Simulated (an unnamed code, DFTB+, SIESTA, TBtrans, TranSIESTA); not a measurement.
# Green-function transport: N2 in line between two C chains (relaxed at zero bias, lead layers held), part 4 of 6

Aim: how much does the transmission of N2 in line between two C chains (relaxed at zero bias, lead layers held) hang on the level of theory, and what does each level cost? The current runs along the third cell vector; the first and last atoms are layers of the leads.

SIESTA 5.4.2, the unnamed code, TranSIESTA 5.4.2, TBtrans 5.4.2 and DFTB+ 25.1 with libNEGF; PBE, numerical atomic orbitals (DZP), PseudoDojo norm-conserving files converted to PSML; other levels are named step by step (the session's first sound run).

So far, transmission at the Fermi level: step 3 (the same cell by plane waves) 1.85.

## Step 6: Transmission at zero bias, case PBE, DZP

This step: PBE, numerical atomic orbitals (DZP), PseudoDojo norm-conserving files converted to PSML; open system by non-equilibrium Green functions (TBtrans 5.4.2).

With the Hamiltonian fixed, the transmission follows on an energy grid along the real axis; no further self-consistency is needed.

File TBT.fdf:

```
TS.Voltage 0 eV
%block TBT.k
  1 0 0 0.0
  0 1 0 0.0
  0 0 1 0.0
%endblock TBT.k
%block TBT.Contour.line
  from -2.0125 eV to 2.0125 eV
  delta 0.025 eV
  method mid-rule
%endblock TBT.Contour.line
TBT.T.Bulk true
TBT.DOS.Gf true
TBT.T.Eig 3
TBT.Elecs.Eta 0.0001 eV
TBT.DOS.A true
TBT.Current.Orb true
%include DEV.fdf
```

Run with:

```console
$ OMP_NUM_THREADS=1 tbtrans TBT.fdf > dzp.tbt0.out
```

What it wrote:

```text
[set-up: chosen lines alone; mixer, timer, moment and ruler lines and repeats of a warning are left out throughout]
                           *  WELCOME TO TBtrans  *
reinit: Reading from file TBT.fdf
reinit: System Label: DEV
tbt: Number of transport k-points = 1
tbt: Electronic temperature (reference)             =  300.0000 K
tbt: No applied bias
tbt:           >> Electrodes <<
tbt: >> Left
tbt:   Chemical shift                               =    0.000000 eV
tbt:   Electronic temperature                       =  300.000000 K
tbt:   Electrode self-energy imaginary Eta          =  0.1000E-03 eV
tbt: >> Right
tbt:   Chemical shift                               =    0.000000 eV
tbt:   Electronic temperature                       =  300.000000 K
tbt:   Electrode self-energy imaginary Eta          =  0.1000E-03 eV
ts:              >> TBtrans contour <<
 Left principal cell is perfect!
 Right principal cell is perfect!
Region (6): [A]-device
  [ 7 -- 12 ]
  [ 1 -- 6 ]
  [ 7 -- 10 ]
  [ 13 -- 18 ]
  [ 9 -- 12 ]
Region (3): [TRI] device region
tbt: Estimated file size of DEV.TBT.nc: 3.678 MB
[...]
Currents (ensure entire Fermi function window):
Left -> Right, V [V] / I [A]:  0.00000     V /  0.00000     A
Left -> Right, V [V] / P [W]:  0.00000     V /  0.00000     W
```

Numbers from this step:

```yaml
transmission_at_the_fermi_level: 1.820
open_channels_of_the_lead: 2.000
conductance: 1.820 G₀
thermopower: 0.1675 μV/K
```

One spin. The transmission by energy, zero at the Fermi level:

energy (eV), transmission and a bar from the least value:
```
   -2.000       1.87 ##############################
   -1.900       1.87 ##############################
   -1.800       1.87 ##############################
   -1.700       1.86 ##############################
   -1.600       1.86 ##############################
   -1.500       1.86 #############################
   -1.400       1.86 #############################
   -1.300       1.86 #############################
   -1.200       1.86 #############################
   -1.100       1.86 ############################
   -1.000       1.85 ############################
   -0.900       1.85 ###########################
   -0.800       1.85 ###########################
   -0.700       1.85 ##########################
   -0.600       1.84 #########################
   -0.500       1.84 #########################
   -0.400       1.84 ########################
   -0.300       1.83 #######################
   -0.200       1.83 #######################
   -0.100       1.82 ######################
    0.000       1.82 #####################
    0.100       1.82 ####################
    0.200       1.81 ###################
    0.300       1.81 ##################
    0.400       1.80 #################
    0.500       1.80 #################
    0.600       1.79 ################
    0.700       1.79 ###############
    0.800       1.78 ##############
    0.900       1.78 ############
    1.000       1.77 ###########
    1.100       1.77 ##########
    1.200       1.76 #########
    1.300       1.76 ########
    1.400       1.75 #######
    1.500       1.74 ######
    1.600       1.74 #####
    1.700       1.73 ####
    1.800       1.73 ##
    1.900       1.72 #
    2.000       1.72
```

Mulliken DOS an atom, one spin over height of the atomic layer and energy from the Fermi level.

Values in states/eV, 22 rows by 6 columns, each cell a mean:
```
0.063 0.092 0.068 0.068 0.092 0.063
0.066 0.091 0.069 0.069 0.091 0.066
0.069 0.091 0.069 0.069 0.091 0.069
0.072 0.090 0.070 0.070 0.090 0.072
0.075 0.090 0.070 0.070 0.090 0.075
0.078 0.090 0.071 0.071 0.090 0.078
0.082 0.089 0.071 0.071 0.089 0.082
0.085 0.089 0.072 0.072 0.089 0.085
0.088 0.089 0.073 0.073 0.089 0.088
0.092 0.088 0.073 0.073 0.088 0.092
0.095 0.088 0.074 0.074 0.088 0.095
0.098 0.088 0.074 0.074 0.088 0.098
0.102 0.088 0.075 0.075 0.088 0.102
0.105 0.088 0.075 0.075 0.088 0.105
0.108 0.088 0.076 0.076 0.088 0.108
0.111 0.088 0.076 0.076 0.088 0.111
0.114 0.089 0.077 0.077 0.089 0.114
0.116 0.089 0.077 0.077 0.089 0.116
0.119 0.090 0.078 0.078 0.090 0.119
0.122 0.090 0.078 0.078 0.090 0.122
0.124 0.091 0.079 0.079 0.091 0.124
0.126 0.092 0.079 0.079 0.092 0.126
```
Columns: height of the atomic layer (Å) from 8.32 to 14.5; rows upwards: energy from the Fermi level (eV) from -2 to 2.

One spin. The open channels of the lead stays at 2.00 for energy from -2 to 2 eV.

One spin; device region. The density of states, device by energy, zero at the Fermi level; read off at these points:

```
energy (eV)  density of states, device (states/eV)
       -2.0                                  0.598
       -1.9                                  0.594
       -1.8                                  0.590
       -1.7                                  0.586
       -1.6                                  0.582
       -1.5                                  0.578
       -1.4                                  0.574
       -1.3                                  0.570
       -1.2                                  0.566
       -1.1                                  0.562
       -1.0                                  0.558
       -0.9                                  0.554
       -0.8                                  0.550
       -0.7                                  0.546
       -0.6                                  0.542
       -0.5                                  0.538
       -0.4                                  0.534
       -0.3                                  0.530
       -0.2                                  0.526
       -0.1                                  0.521
        0.0                                  0.517
        0.1                                  0.513
        0.2                                  0.509
        0.3                                  0.505
        0.4                                  0.501
        0.5                                  0.497
        0.6                                  0.493
        0.7                                  0.489
        0.8                                  0.485
        0.9                                  0.481
        1.0                                  0.478
        1.1                                  0.474
        1.2                                  0.470
        1.3                                  0.467
        1.4                                  0.463
        1.5                                  0.460
        1.6                                  0.456
        1.7                                  0.453
        1.8                                  0.450
        1.9                                  0.447
        2.0                                  0.444
```

Table of eigenchannel transmission, channel 1 = channel 2 by energy, zero at the Fermi level:

```
energy (eV)  eigenchannel transmission, channel 1 = channel 2
     -2.000                                             0.933
     -1.900                                             0.933
     -1.800                                             0.933
     -1.700                                             0.932
     -1.600                                             0.932
     -1.500                                             0.931
     -1.400                                             0.931
     -1.300                                             0.930
     -1.200                                             0.929
     -1.100                                             0.928
     -1.000                                             0.927
     -0.900                                             0.926
     -0.800                                             0.924
     -0.700                                             0.923
     -0.600                                             0.921
     -0.500                                             0.920
     -0.400                                             0.918
     -0.300                                             0.916
     -0.200                                             0.914
     -0.100                                             0.912
      0.000                                             0.910
      0.100                                             0.908
      0.200                                             0.906
      0.300                                             0.904
      0.400                                             0.901
      0.500                                             0.899
      0.600                                             0.896
      0.700                                             0.894
      0.800                                             0.891
      0.900                                             0.889
      1.000                                             0.886
      1.100                                             0.884
      1.200                                             0.881
      1.300                                             0.878
      1.400                                             0.875
      1.500                                             0.872
      1.600                                             0.870
      1.700                                             0.867
      1.800                                             0.864
      1.900                                             0.861
      2.000                                             0.858
```

The conductance is 1.82 G0. The largest eigenchannels at the Fermi level pass 0.91 and 0.91. By hand: With G0 = 2e²/h = 77.48 µS, G = 1.82 × 77.48 µS = 141 µS, a resistance of 7.09 kΩ. The shot noise follows from the channels: F = ΣT(1 − T)/ΣT = 0.164 / 1.82 = 0.090.

## Step 7: Self-consistent junction, 0 V, case basis SZ

This step: PBE, numerical atomic orbitals (SZ), PseudoDojo norm-conserving files converted to PSML; open system by non-equilibrium Green functions (TranSIESTA 5.4.2).

Changed here: basis SZ. A smaller basis is cheaper as a rule and a larger one more complete; the conductance shows what that is worth. The electrode was run again at this level first.

File DEV.fdf:

```
SystemLabel DEV
NumberOfAtoms 18
NumberOfSpecies 2
%block ChemicalSpeciesLabel
  1 6 C
  2 7 N
%endblock ChemicalSpeciesLabel
LatticeConstant 1.0 Ang
%block LatticeVectors
  9.000000 0.000000 0.000000
  0.000000 9.000000 0.000000
  0.000000 0.000000 22.851800
%endblock LatticeVectors
AtomicCoordinatesFormat Ang
%block AtomicCoordinatesAndAtomicSpecies
  4.500000 4.500000 0.640000 1
  4.500000 4.500000 1.920000 1
  4.500000 4.500000 3.200000 1
  4.500000 4.500000 4.480000 1
  4.500000 4.500000 5.760000 1
  4.500000 4.500000 7.040000 1
  4.500000 4.500000 8.323226 1
  4.500000 4.500000 9.603877 1
  4.500000 4.500000 10.821261 2
  4.500000 4.500000 12.030537 2
  4.500000 4.500000 13.247927 1
  4.500000 4.500000 14.528571 1
  4.500000 4.500000 15.811800 1
  4.500000 4.500000 17.091800 1
  4.500000 4.500000 18.371800 1
  4.500000 4.500000 19.651800 1
  4.500000 4.500000 20.931800 1
  4.500000 4.500000 22.211800 1
%endblock AtomicCoordinatesAndAtomicSpecies
XC.Functional GGA
XC.Authors PBE
PAO.BasisSize SZ
PAO.EnergyShift 0.01 Ry
PAO.SplitNorm 0.15
Mesh.Cutoff 300 Ry
ElectronicTemperature 300 K
Spin non-polarized
MaxSCFIterations 200
SCF.MustConverge true
SCF.DM.Tolerance 0.002
SCF.H.Tolerance 0.03 eV
TS.SCF.DM.Tolerance 0.0001
TS.SCF.H.Tolerance 2.205e-04 Ry
SCF.Mixer.Method Pulay
SCF.Mixer.Weight 0.1
SCF.Mixer.History 10
WriteMullikenPop 1
%block kgrid.MonkhorstPack
  1 0 0 0.0
  0 1 0 0.0
  0 0 7 0.0
%endblock kgrid.MonkhorstPack
%block TS.Elecs
  Left
  Right
%endblock TS.Elecs
%block TS.Elec.Left
  HS ELEC.TSHS
  chemical-potential Left
  semi-inf-direction -A3
  electrode-position 1
  bulk true
  Eta 0.0001 eV
  Out-of-core true
  tbt.Out-of-core false
%endblock TS.Elec.Left
%block TS.Elec.Right
  HS ELEC.TSHS
  chemical-potential Right
  semi-inf-direction +A3
  electrode-position end -1
  bulk true
  Eta 0.0001 eV
  Out-of-core true
  tbt.Out-of-core false
%endblock TS.Elec.Right
%block TS.ChemPots
  Left
  Right
%endblock TS.ChemPots
%block TS.ChemPot.Left
  mu V/2
  contour.eq
    begin
      C-Left
      T-Left
    end
%endblock TS.ChemPot.Left
%block TS.Contour.C-Left
  part circle
  from -40.0 eV + V/2 to -10 kT + V/2
  points 25
  method g-legendre
%endblock TS.Contour.C-Left
%block TS.Contour.T-Left
  part tail
  from prev to inf
  points 10
  method g-fermi
%endblock TS.Contour.T-Left
%block TS.ChemPot.Right
  mu -V/2
  contour.eq
    begin
      C-Right
      T-Right
    end
%endblock TS.ChemPot.Right
%block TS.Contour.C-Right
  part circle
  from -40.0 eV - V/2 to -10 kT - V/2
  points 25
  method g-legendre
%endblock TS.Contour.C-Right
%block TS.Contour.T-Right
  part tail
  from prev to inf
  points 10
  method g-fermi
%endblock TS.Contour.T-Right
TS.Elecs.Neglect.Principal true
TS.Contours.Eq.Pole 2.5 eV
%block TS.Contours.nEq
  neq
%endblock TS.Contours.nEq
%block TS.Contour.nEq.neq
  part line
  from -|V|/2 - 5 kT to |V|/2 + 5 kT
  delta 0.02 eV
  method mid-rule
%endblock TS.Contour.nEq.neq
Diag.ParallelOverK true
SaveElectrostaticPotential true
DM.UseSaveDM true
SolutionMethod transiesta
TS.Voltage 0 eV
TS.SCF.dQ.Converge false
TS.Contours.nEq.Eta 0.005 eV
```

Run with:

```console
$ OMP_NUM_THREADS=1 siesta DEV.fdf > szp.scf0.out
```

What it wrote:

```text
[...]
initatomlists: Number of atoms, orbitals, and projectors:     18    72   144
siesta: k-grid: Number of k-points = 4
ts: Voltage                                         =    0.0000 Volts
Attempting to read DM, EDM from TSDE file... Failed...
Attempting to read DM from file... Failed...
InitMesh: MESH = 96 x 96 x 240 = 2211840
[...]
iscf     Eharris(eV)        E_KS(eV)     FreeEng(eV)     dDmax    Ef(eV) dHmax(eV)
[...]
ts-scf:    6    -4233.668561    -4233.679486    -4233.679486  0.000370 -8.022802  0.001314
[...]
ts-q:    24.559    22.681     1.361    22.681     1.361  0.592E-03
ts-scf:    9    -4233.681879    -4233.681207    -4233.681207  0.000015 -8.022802  0.000487
[...]
SCF Convergence by DM+H criterion
max |DM_out - DM_in|         :     0.0000153166
max |H_out - H_in|      (eV) :     0.0004866268
     Q(TS) - Q(dev)          :     0.0005917647
SCF cycle converged after 9 iterations
Total charge                  [Q]  :     74.00059
Excess charge                [dQ]  :  5.91765E-04
siesta:         Total =   -3123.725849
siesta:         Fermi =      -8.022802
dhscf: Vacuum level (max, mean) =    0.094831   -0.159607 eV
Job completed
```

This step gave:

| Item | Value |
| --- | --- |
| orbitals | 72 |
| excess charge of the open region | 5.92e-4 e |

The open region is not held to a fixed charge; it ends 5.9e-4 electron over neutrality, which is small.

## Step 8: T(E) at 0 V, case basis SZ

This step: PBE, numerical atomic orbitals (SZ), PseudoDojo norm-conserving files converted to PSML; open system by non-equilibrium Green functions (TBtrans 5.4.2).

TBT.fdf is that of step 6.

Run with:

```console
$ OMP_NUM_THREADS=1 tbtrans TBT.fdf > szp.tbt0.out
```

What it wrote:

```text
[set-up: chosen lines alone; mixer, timer, moment and ruler lines and repeats of a warning are left out throughout]
                           *  WELCOME TO TBtrans  *
reinit: Reading from file TBT.fdf
reinit: System Label: DEV
tbt: Number of transport k-points = 1
tbt: Electronic temperature (reference)             =  300.0000 K
tbt: No applied bias
tbt:           >> Electrodes <<
tbt: >> Left
tbt:   Chemical shift                               =    0.000000 eV
tbt:   Electronic temperature                       =  300.000000 K
[...]
tbt:   Electronic temperature                       =  300.000000 K
tbt:   Electrode self-energy imaginary Eta          =  0.1000E-03 eV
ts:              >> TBtrans contour <<
 Left principal cell is perfect!
 Right principal cell is perfect!
Region (6): [A]-device
  [ 7 -- 12 ]
  [ 1 -- 6 ]
  [ 7 -- 10 ]
  [ 13 -- 18 ]
  [ 9 -- 12 ]
Region (3): [TRI] device region
tbt: Estimated file size of DEV.TBT.nc: 411.824 kB
[...]
Currents (ensure entire Fermi function window):
Left -> Right, V [V] / I [A]:  0.00000     V /  0.00000     A
Left -> Right, V [V] / P [W]:  0.00000     V /  0.00000     W
```

One spin. The transmission by energy, zero at the Fermi level:

```
energy (eV)  transmission
     -2.000          1.85
     -1.900          1.85
     -1.800          1.85
     -1.700          1.85
     -1.600          1.85
     -1.500          1.85
     -1.400          1.85
     -1.300          1.85
     -1.200          1.84
     -1.100          1.84
     -1.000          1.84
     -0.900          1.84
     -0.800          1.84
     -0.700          1.84
     -0.600          1.83
     -0.500          1.83
     -0.400          1.83
     -0.300          1.82
     -0.200          1.82
     -0.100          1.82
      0.000          1.82
      0.100          1.81
      0.200          1.81
      0.300          1.80
      0.400          1.80
      0.500          1.80
      0.600          1.79
      0.700          1.79
      0.800          1.78
      0.900          1.78
      1.000          1.77
      1.100          1.77
      1.200          1.76
      1.300          1.76
      1.400          1.75
      1.500          1.74
      1.600          1.74
      1.700          1.73
      1.800          1.72
      1.900          1.72
      2.000          1.71
```

The conductance is 1.82 G0, within 0.5 % of that of the case PBE, DZP. The largest eigenchannels at the Fermi level pass 0.91 and 0.91.

[end of part 4 of 6]

[Logs are printed without paths, hosts, clocks, repeated set-up lines and the standing remarks that a program may print on its own settings, such as how far it seeks lower states.]

[Hosts, paths, dates, database ids (printed as entryN), source tags and the programs' standing remarks are cut or masked in the printed files.]

[The hand estimate by Mott's formula is printed only where it lies within 25 % of the full integral.]
